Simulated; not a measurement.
# ThSi2 (AlB2 type): exact exchange against the cheap answer (a further series)

One table from this session's results is given with a row withheld; the runs are named, their logs left out.

Computed with an electronic-structure code (DFT at several levels, plane waves, PAW, unless a step's input says otherwise).

2 further runs of the same task are left out: 1 that didn't finish, 1 set aside as unsound or not needed.

**The system as given**

The structure is hexagonal, space group P6/mmm (No. 191). The conventional cell has a = 4.124 Å, b = 4.124 Å, c = 4.150 Å, α = 90.00°, β = 90.00°, γ = 120.00°. Th (site symmetry 6/mmm) has 12 Si at 3.16 Å as nearest neighbours. Si (site symmetry -6m2) has 3 Si at 2.38 Å and 6 Th at 3.16 Å as nearest neighbours.

Coordinates:

```
CELL_PARAMETERS angstrom
4.12426 0.00000 0.00000
-2.06213 3.57172 0.00000
0.00000 0.00000 4.14952
ATOMIC_POSITIONS crystal
Th 0.00000 0.00000 0.00000
Si 0.33333 0.66667 0.50000
Si 0.66667 0.33333 0.50000
```

An earlier run on this cell at PBE gave 0.37 GPa at 20.375 Å³/atom (8×8×6 mesh), no gap.

All runs below keep this geometry.

Levels to run, all on a 6×6×4 mesh: HSE06 form (fraction 0.35); PBE0 form (fraction 0.2); HSE06 form (fraction 0.2). Hardware: 4 threads of AMD EPYC 9R14 (Zen 4), shared host.

An earlier series ran PBE on this mesh: volume 20.375 Å³/atom, pressure 0.04 GPa, a metal on this mesh.

Set-up of the first run:

Contents of input.yaml:

```yaml
crystal:
  lattice:
    - [4.1242634394, 0.0, 0.0]
    - [-2.0621317197, 3.5717169104, 0.0]
    - [0.0, 0.0, 4.14951726]
  atoms:
    - { symbol: Th, position: [0.0, 0.0, 0.0] }
    - { symbol: Si, position: [0.3333333333, 0.6666666667, 0.5] }
    - { symbol: Si, position: [0.6666666667, 0.3333333333, 0.5] }
basis:
  ecutwfc: 420
  ecutrho_ratio: 4
kpoints:
  mp_grid: { grid: [6, 6, 4] }
hamiltonian:
  xc: { preset: hse06, exx: { coeff: 0.35, omega: 0.20787 } }
scf:
  occupations: { method: gaussian, width: 0.05 }
  n_extra_bands: 10
output:
  forces: true
  stress: true
  eigenvalues: true
  populations: true
  hubbard: { sites: [{ species: Th, l: f }] }
  dos: { projected: true, de: 0.02 }
```

On the command line:

```console
$ dft run input.yaml --threads 4 --pin off --max-ram 6144MiB --backend cpu --events-out ev --progress --plain --runs-dir out
```

Steps of the session up to this table: HSE06 form (fraction 0.35); PBE0 form (fraction 0.2); HSE06 form (fraction 0.2).

One of the session's tables, all rows but one given; the rest of the session is left out.

It belongs to the step «The sweep». 

```
                     level  pressure (GPa)
      PBE (earlier series)             0.0
HSE06 form (fraction 0.35)            -1.9
  PBE0 form (fraction 0.2)            -1.3
 HSE06 form (fraction 0.2)               ?
```

Estimate the missing values for HSE06 form (fraction 0.2).

As computed: pressure (GPa): -1.2. In the column «pressure (GPa)» it lies between PBE0 form (fraction 0.2) (-1.3) and PBE (earlier series) (0.0).

Limits of these values: «metal» means no gap on the mesh; bands that overlap can still move apart without opening one. Gaps are over this coarse mesh alone, and total energies of different levels can't be compared. The program warned that the SCF threshold is loose for the stress of this hybrid run. For a metal under a hybrid functional this mesh is coarse. Warnings in the runs' records: filled band counts differ across k points, stress scf threshold loose, stress exchange threshold loose.

Time and hardware: 5 timed runs behind this (inputs of 3 atoms) took 3 to 21 s of wall time each (median 19 s), on 4 threads of AMD EPYC 9R14 (Zen 4). Of these: PBE single point, 3 s; PBE fixed-volume relaxation, 5.3 s. This isn't a like-for-like benchmark. The machines were shared with other jobs. The program was a development build.
